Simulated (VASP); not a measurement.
DyN, 2 atoms in the cell. Symmetry: F-43m, No. 216, cubic system. Conventional cell: a = 5.402 Å, b = 5.402 Å, c = 5.402 Å, α = 90.00°, β = 90.00°, γ = 90.00°. Around Dy (site symmetry -43m) lie 4 N at 2.34 Å. N (site symmetry -43m) has 4 Dy at 2.34 Å as nearest neighbours. The cell comes from a database or a generator and needn't be the stable form of this composition.

```yaml
Program: VASP 6.6.1
Task: single point
Functional: LDA
Potentials_or_basis: VASP PAW PBE potentials, release 64 (Dy, N)
Cutoff: 520 eV
k_mesh: 6 × 6 × 6
Occupations: gaussian, width 0.05 eV
Spin: collinear spin, ferromagnetic start
Starting_moments: "[5.0, 0.0] μB"
Hubbard_terms: Dy f U = 7 eV
Further_INCAR_settings: ALGO = Normal; EDIFF = 1e-06; NBANDS = 24
```

Potentials or basis: VASP PAW PBE potentials, release 64 (Dy, N).

Command:

```console
$ cat potpaw_PBE.64/Dy/POTCAR potpaw_PBE.64/N/POTCAR > POTCAR
$ mpirun -np 1 vasp_std > vasp.out
```

Hardware: 1 thread of AMD EPYC 7R43 64-Core Processor (Zen 3) (shared host).

Estimate the wall time of this run.

It took 2.3 min on 1 thread of AMD EPYC 7R43 64-Core Processor (Zen 3) (shared host), peak memory 0.15 GiB. Counts: scf iterations 46, k points 16.
